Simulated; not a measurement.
ZnO on the sites of TlCl (No. 63): a relaxation of cell and atoms (PBEsol). It starts from a supercell of the PBEsol minimum, slightly strained and with each coordinate displaced at random by about 0.06 Å.

```yaml
crystal:
  lattice:
    - [1.5343898518, -5.07173459, -0.0282898098]
    - [1.4235395468, 5.0405741685, 0.0185243304]
    - [-0.0198624981, 0.0267660191, 5.8745415154]
  atoms:
    - { symbol: Zn, position: [0.3273247327, 0.6236553082, 0.3879647767] }
    - { symbol: Zn, position: [0.6147613432, 0.3363412143, 0.121524874] }
    - { symbol: O, position: [0.8354549061, 0.1202897088, 0.1209461728] }
    - { symbol: O, position: [0.1562542837, 0.8837516328, 0.3791670672] }
    - { symbol: Zn, position: [0.3716165041, 0.6432757719, 0.869308277] }
    - { symbol: Zn, position: [0.6493828074, 0.3463205167, 0.6321768332] }
    - { symbol: O, position: [0.8805056685, 0.1583008385, 0.6227690332] }
    - { symbol: O, position: [0.1469147593, 0.8641981094, 0.8639014529] }
kpoints:
  mp_grid: { grid: [6, 6, 4] }
hamiltonian:
  xc: pbesol
scf:
  occupations: { method: fermi_dirac, width: 0.05 }
relax:
  f_tol: 0.01
  cell: {}
  max_steps: 120
```

The trajectory has 14 recorded frames, each with fractional positions and then forces in eV/Å along x, y and z. The last, and any step after a large change of cell, is solved on a basis re-selected at its cell; pressure is positive in compression.

Step 1: energy 0.0 meV/atom from step 1, largest force component 1.321 eV/Å, pressure -4.35 GPa; a = 5.299 Å, b = 5.238 Å, c = 5.875 Å, α = 89.60°, β = 90.61°, γ = 147.40°
```
Zn 0.3273 0.6237 0.3880     0.454  -0.038  -1.321
Zn 0.6148 0.3363 0.1215     0.323  -0.395   0.234
O  0.8355 0.1203 0.1209    -0.124   0.117   0.170
O  0.1563 0.8838 0.3792    -0.165  -0.341  -0.328
Zn 0.3716 0.6433 0.8693    -0.154   0.221   0.734
Zn 0.6494 0.3463 0.6322     0.216   0.432  -0.524
O  0.8805 0.1583 0.6228    -0.337  -0.007   0.408
O  0.1469 0.8642 0.8639    -0.214   0.011   0.627
```

Step 2: energy -23.6 meV/atom from step 1, largest force component 0.761 eV/Å, pressure -1.91 GPa; a = 5.311 Å, b = 5.213 Å, c = 5.907 Å, α = 90.13°, β = 90.05°, γ = 148.04°
```
Zn 0.3240 0.6165 0.3815     0.349  -0.084  -0.761
Zn 0.6313 0.3454 0.1239     0.375  -0.117   0.089
O  0.8279 0.1100 0.1214    -0.068   0.050   0.163
O  0.1660 0.8869 0.3770    -0.218  -0.091  -0.157
Zn 0.3574 0.6345 0.8726    -0.174   0.076   0.268
Zn 0.6542 0.3580 0.6307     0.199   0.265  -0.388
O  0.8689 0.1515 0.6226    -0.264  -0.101   0.319
O  0.1526 0.8733 0.8682    -0.199   0.002   0.466
```

Step 3: energy -52.0 meV/atom from step 1, largest force component 0.343 eV/Å, pressure +0.76 GPa; a = 5.378 Å, b = 5.061 Å, c = 5.880 Å, α = 90.16°, β = 89.98°, γ = 148.28°
```
Zn 0.3027 0.5875 0.3753     0.097  -0.175  -0.080
Zn 0.6751 0.3877 0.1253     0.343   0.176  -0.085
O  0.7970 0.0741 0.1232    -0.092  -0.097   0.089
O  0.1951 0.9149 0.3735    -0.112   0.149   0.078
Zn 0.3168 0.5953 0.8760    -0.169  -0.104  -0.131
Zn 0.6813 0.3945 0.6272     0.223   0.133  -0.119
O  0.8333 0.1147 0.6241    -0.250  -0.130   0.106
O  0.1809 0.9074 0.8731    -0.039   0.047   0.142
```

Step 4: energy -86.0 meV/atom from step 1, largest force component 0.336 eV/Å, pressure +1.41 GPa; a = 5.417 Å, b = 4.887 Å, c = 5.879 Å, α = 90.22°, β = 89.90°, γ = 148.25°
```
Zn 0.2829 0.5587 0.3722    -0.081  -0.250   0.238
Zn 0.7080 0.4252 0.1260     0.245   0.336  -0.130
O  0.7714 0.0409 0.1240    -0.096  -0.168   0.010
O  0.2191 0.9439 0.3727     0.020   0.273   0.162
Zn 0.2854 0.5596 0.8767    -0.147  -0.265  -0.254
Zn 0.7061 0.4289 0.6257     0.234   0.143   0.015
O  0.8034 0.0792 0.6245    -0.273  -0.187   0.003
O  0.2059 0.9398 0.8759     0.098   0.118  -0.044
```

Problem. How does the relaxation go on, and where does it end?

Solution.
Step 5: energy -129.1 meV/atom from step 1, largest force component 0.365 eV/Å, pressure +1.89 GPa; a = 5.386 Å, b = 4.670 Å, c = 5.888 Å, α = 90.25°, β = 89.88°, γ = 147.69°
```
Zn 0.2643 0.5290 0.3722    -0.126  -0.301   0.218
Zn 0.7303 0.4579 0.1258     0.180   0.365  -0.086
O  0.7511 0.0101 0.1241    -0.035  -0.145   0.004
O  0.2387 0.9740 0.3734     0.038   0.285   0.116
Zn 0.2633 0.5272 0.8760    -0.123  -0.349  -0.181
Zn 0.7277 0.4617 0.6255     0.204   0.209   0.017
O  0.7794 0.0448 0.6246    -0.249  -0.204  -0.025
O  0.2274 0.9714 0.8762     0.110   0.139  -0.062
```

Step 6: energy -164.7 meV/atom from step 1, largest force component 0.153 eV/Å, pressure +2.46 GPa; a = 5.304 Å, b = 4.425 Å, c = 5.914 Å, α = 90.02°, β = 90.10°, γ = 146.35°
```
Zn 0.2513 0.5044 0.3750    -0.050  -0.153  -0.028
Zn 0.7398 0.4826 0.1246     0.132   0.127   0.025
O  0.7399 0.9889 0.1241     0.078   0.051   0.040
O  0.2490 0.9989 0.3748    -0.041   0.013   0.003
Zn 0.2528 0.5018 0.8744    -0.071  -0.087   0.013
Zn 0.7440 0.4885 0.6257     0.073   0.108  -0.058
O  0.7631 0.0145 0.6248    -0.122   0.028  -0.014
O  0.2423 0.9965 0.8745     0.001  -0.086   0.019
```

Step 7: energy -171.6 meV/atom from step 1, largest force component 0.023 eV/Å, pressure -0.69 GPa; a = 5.230 Å, b = 4.319 Å, c = 6.011 Å, α = 89.98°, β = 90.09°, γ = 145.11°
```
Zn 0.2479 0.4969 0.3747     0.001  -0.004   0.002
Zn 0.7480 0.4961 0.1247    -0.002   0.023   0.000
O  0.7471 0.9973 0.1248     0.001  -0.017  -0.008
O  0.2477 0.9980 0.3748     0.001  -0.015  -0.002
Zn 0.2489 0.4971 0.8747    -0.010   0.012   0.001
Zn 0.7468 0.4950 0.6247     0.014   0.016   0.002
O  0.7492 0.9992 0.6246    -0.014  -0.009   0.006
O  0.2467 0.9965 0.8748     0.010  -0.006  -0.001
```

Step 8: energy -172.0 meV/atom from step 1, largest force component 0.002 eV/Å, pressure -0.01 GPa; a = 5.206 Å, b = 4.293 Å, c = 6.019 Å, α = 89.97°, β = 90.08°, γ = 144.89°
```
Zn 0.2479 0.4971 0.3747    -0.001   0.000   0.001
Zn 0.7477 0.4968 0.1247     0.001   0.002   0.000
O  0.7477 0.9970 0.1247     0.000  -0.001   0.000
O  0.2478 0.9971 0.3747     0.000  -0.002   0.000
Zn 0.2478 0.4969 0.8747     0.000   0.001  -0.001
Zn 0.7478 0.4969 0.6247     0.000   0.002   0.000
O  0.7478 0.9971 0.6247     0.000  -0.001   0.000
O  0.2477 0.9971 0.8747     0.000  -0.002  -0.001
```

Step 9: energy -176.7 meV/atom from step 1, largest force component 0.002 eV/Å, pressure +0.56 GPa; a = 5.206 Å, b = 4.293 Å, c = 6.019 Å, α = 89.97°, β = 90.08°, γ = 144.89°
```
Zn 0.2479 0.4971 0.3747    -0.001   0.000   0.001
Zn 0.7477 0.4968 0.1247     0.001   0.002   0.000
O  0.7477 0.9970 0.1247     0.000  -0.001   0.000
O  0.2478 0.9971 0.3747     0.000  -0.002   0.000
Zn 0.2478 0.4969 0.8747     0.000   0.001  -0.001
Zn 0.7478 0.4969 0.6247     0.000   0.002   0.000
O  0.7478 0.9971 0.6247     0.000  -0.001   0.000
O  0.2477 0.9971 0.8747     0.000  -0.002  -0.001
```

Step 10: energy -177.2 meV/atom from step 1, largest force component 0.001 eV/Å, pressure +0.01 GPa; a = 5.221 Å, b = 4.266 Å, c = 6.031 Å, α = 90.00°, β = 90.01°, γ = 144.74°
```
Zn 0.2478 0.4970 0.3747     0.000   0.000   0.000
Zn 0.7477 0.4969 0.1247     0.001   0.001   0.000
O  0.7479 0.9972 0.1247    -0.001  -0.001   0.000
O  0.2478 0.9971 0.3747    -0.001   0.000   0.000
Zn 0.2478 0.4970 0.8747    -0.001   0.000  -0.001
Zn 0.7478 0.4971 0.6247    -0.001   0.000   0.000
O  0.7477 0.9969 0.6247     0.001   0.000   0.000
O  0.2478 0.9970 0.8747     0.000   0.000   0.000
```

Step 11: energy -177.2 meV/atom from step 1, largest force component 0.000 eV/Å, pressure 0.00 GPa; a = 5.223 Å, b = 4.266 Å, c = 6.030 Å, α = 90.00°, β = 90.01°, γ = 144.74°
```
Zn 0.2478 0.4970 0.3747     0.000   0.000   0.000
Zn 0.7478 0.4970 0.1247     0.000   0.000   0.000
O  0.7478 0.9970 0.1247     0.000   0.000   0.000
O  0.2478 0.9970 0.3747     0.000   0.000   0.000
Zn 0.2478 0.4970 0.8747     0.000   0.000   0.000
Zn 0.7478 0.4970 0.6247     0.000   0.000   0.000
O  0.7478 0.9970 0.6247     0.000   0.000   0.000
O  0.2478 0.9970 0.8747     0.000   0.000   0.000
```

Step 12: energy -177.4 meV/atom from step 1, largest force component 0.000 eV/Å, pressure +0.03 GPa; a = 5.223 Å, b = 4.266 Å, c = 6.030 Å, α = 90.00°, β = 90.01°, γ = 144.74°
```
Zn 0.2478 0.4970 0.3747     0.000   0.000   0.000
Zn 0.7478 0.4970 0.1247     0.000   0.000   0.000
O  0.7478 0.9970 0.1247     0.000   0.000   0.000
O  0.2478 0.9970 0.3747     0.000   0.000   0.000
Zn 0.2478 0.4970 0.8747     0.000   0.000   0.000
Zn 0.7478 0.4970 0.6247     0.000   0.000   0.000
O  0.7478 0.9970 0.6247     0.000   0.000   0.000
O  0.2478 0.9970 0.8747     0.000   0.000   0.000
```

Step 13: energy -177.4 meV/atom from step 1, largest force component 0.000 eV/Å, pressure 0.00 GPa; a = 5.223 Å, b = 4.265 Å, c = 6.031 Å, α = 90.00°, β = 90.00°, γ = 144.73°
```
Zn 0.2478 0.4970 0.3747     0.000   0.000   0.000
Zn 0.7478 0.4970 0.1247     0.000   0.000   0.000
O  0.7478 0.9970 0.1247     0.000   0.000   0.000
O  0.2478 0.9970 0.3747     0.000   0.000   0.000
Zn 0.2478 0.4970 0.8747     0.000   0.000   0.000
Zn 0.7478 0.4970 0.6247     0.000   0.000   0.000
O  0.7478 0.9970 0.6247     0.000   0.000   0.000
O  0.2478 0.9970 0.8747     0.000   0.000   0.000
```

Step 14: energy -177.4 meV/atom from step 1, largest force component 0.000 eV/Å, pressure 0.00 GPa; a = 5.223 Å, b = 4.265 Å, c = 6.031 Å, α = 90.00°, β = 90.00°, γ = 144.73°
```
Zn 0.2478 0.4970 0.3747     0.000   0.000   0.000
Zn 0.7478 0.4970 0.1247     0.000   0.000   0.000
O  0.7478 0.9970 0.1247     0.000   0.000   0.000
O  0.2478 0.9970 0.3747     0.000   0.000   0.000
Zn 0.2478 0.4970 0.8747     0.000   0.000   0.000
Zn 0.7478 0.4970 0.6247     0.000   0.000   0.000
O  0.7478 0.9970 0.6247     0.000   0.000   0.000
O  0.2478 0.9970 0.8747     0.000   0.000   0.000
```

In 11 steps the volume changed by -11.7 %; between the first SCF and the last, each on a basis chosen for its cell, the energy fell by 177 meV an atom. At the end: it is cubic, Fm-3m (No. 225); a = 4.265 Å in the conventional setting, 9.70 Å³ an atom. Around Zn lie 6 O at 2.13 Å; around O lie 6 Zn at 2.13 Å.

Command: `dft run input.yaml --threads 2 --pin off --max-ram 2211MiB --backend cpu --events-out ev --progress --plain --runs-dir out`. It took 4 min on 2 threads of Arm Neoverse V1, with other jobs on the host; peak host memory 0.51 GiB.

Note: simulated data, non-magnetic, for a generated structure that need not be the stable one.
